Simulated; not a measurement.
Input and command of a plane-wave DFT calculation:

```yaml
crystal:
  lattice:
    - [0.0005393847, 3.8827808541, 3.8270454473]
    - [3.788250855, -0.0049460668, 3.8325308988]
    - [3.8202077911, 3.9202232417, -0.0369030029]
  atoms:
    - { symbol: Sc, position: [0.1582987879, 0.1335928947, 0.082530222] }
    - { symbol: Sc, position: [0.6401963651, 0.1141196467, 0.0785492746] }
    - { symbol: Sc, position: [0.1192265148, 0.1345641492, 0.6145491298] }
    - { symbol: Sc, position: [0.1180888983, 0.6040114858, 0.160720839] }
    - { symbol: Ru, position: [0.4736695015, 0.5078741285, 0.5090839878] }
    - { symbol: Ru, position: [0.7405199324, 0.755837695, 0.8045665468] }
basis:
  ecutwfc: 420
kpoints:
  mp_grid: { grid: [6, 6, 6] }
hamiltonian:
  xc: pbe
scf:
  occupations: { method: gaussian, width: 0.1 }
output:
  forces: true
  stress: true
  eigenvalues: true
relax:
  adjacent_minimum: "off"
  f_tol: 0.015
  max_steps: 120
  cell: { stress_tol: 0.15 }
```

```bash
dft run input.yaml --threads 1 --pin off --max-ram 2560MiB --backend cpu --events-out ev --progress --plain --runs-dir out
```

Processor: Arm Neoverse V2, 1 thread, on a host shared with other jobs.

Question: Estimate time, memory and problem size.

Answer: About 12 min on 1 thread of Arm Neoverse V2, with other jobs on the host, peak memory 0.74 GiB. It solves 46 bands at 112 k points (the mesh reduced by the symmetry that the task leaves, which can be less than the crystal's) with about 2265 plane waves (on the last cell), in 94 SCF iterations over 14 ionic steps.
